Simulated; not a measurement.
Theory: DFT PBE, scalar-relativistic, plane waves, PAW. Settings: cutoff 420 eV, Γ-centred meshes spaced at most about 0.3 Å⁻¹, and about 0.25 Å⁻¹ or finer for metals (2π included), Gaussian smearing. No spin polarisation.

Each guess is relaxed in cell and atoms at zero pressure, on a coarse mesh first where it starts far from rest and then on a converged one. The steps can't lower the symmetry of the start, but it can rise. Energies are static (0 K, no zero-point motion).

Two unrelaxed guesses for Al₂InSb₃:

A.

```
CELL_PARAMETERS angstrom
4.09763 0.00000 0.00000
-2.04881 3.54865 0.00000
0.00000 0.00000 20.22322
ATOMIC_POSITIONS crystal
Al 0.66667 0.33333 0.50013
Al 0.33333 0.66667 0.00013
Al 0.33333 0.66667 0.33346
Al 0.33333 0.66667 0.66679
In 0.66667 0.33333 0.16679
In 0.66667 0.33333 0.83346
Sb 0.66667 0.33333 0.29157
Sb 0.66667 0.33333 0.62491
Sb 0.66667 0.33333 0.95824
Sb 0.33333 0.66667 0.12491
Sb 0.33333 0.66667 0.45824
Sb 0.33333 0.66667 0.79157
```

B.

```
CELL_PARAMETERS angstrom
5.43765 0.00000 0.00000
0.00000 5.79799 0.00000
0.00000 0.00000 9.32734
ATOMIC_POSITIONS crystal
Al 0.00000 0.00000 0.00000
Al 0.00000 0.00000 0.66667
Al 0.50000 0.50000 0.00000
Al 0.50000 0.50000 0.33333
In 0.00000 0.00000 0.33333
In 0.50000 0.50000 0.66667
Sb 0.50000 0.00000 0.27833
Sb 0.50000 0.00000 0.61167
Sb 0.50000 0.00000 0.94500
Sb 0.00000 0.50000 0.05500
Sb 0.00000 0.50000 0.38833
Sb 0.00000 0.50000 0.72167
```

Question: Where do they end, and which end is lower?

Answer: A ends lower, by 176 meV/atom. A: P3m1 at 24.5 Å³/atom → P3m1 at 32.1 Å³/atom; B: Pmmn at 24.5 Å³/atom → Pmmn at 25.4 Å³/atom. Counting Sb atoms around Al and In (those within 1.25 times the shortest such distance or 1.15 times the sum of covalent radii, 1.27 where that leaves under three), the end of A has Al 4, In 4 and the end of B has Al 6, In 6. End of A. Conventional cell: a = 4.481 Å, c = 22.174 Å. Al on its first site has 4 Sb at 2.71–2.73 Å; In on its first site is surrounded by 4 Sb at 2.81–2.87 Å; Sb on its first site is surrounded by 3 Al at 2.73 Å and 1 In at 2.87 Å; 9 more sites not described. End of B. Conventional cell: a = 4.944 Å, b = 5.822 Å, c = 10.593 Å. Al on its first site is surrounded by 6 Sb at 2.89–2.94 Å and 1 Al at 3.20 Å; In has 2 Sb at 2.98 Å and 4 Sb at 3.18–3.33 Å; Sb on its first site is surrounded by 4 Al at 2.89–2.91 Å, 1 Sb at 3.10 Å and 2 In at 3.33 Å; 3 more sites not described.

Ends held by symmetry can be saddle points. Neither end is the lowest form computed: that has Al and In ordered on zinc blende sites, space group I-4m2 (No. 119) and lies 15 meV/atom below the better end. These runs have no spin–orbit coupling, which can matter for Sb. Some candidate types were left out of the draw beforehand, so a known form may be missing.
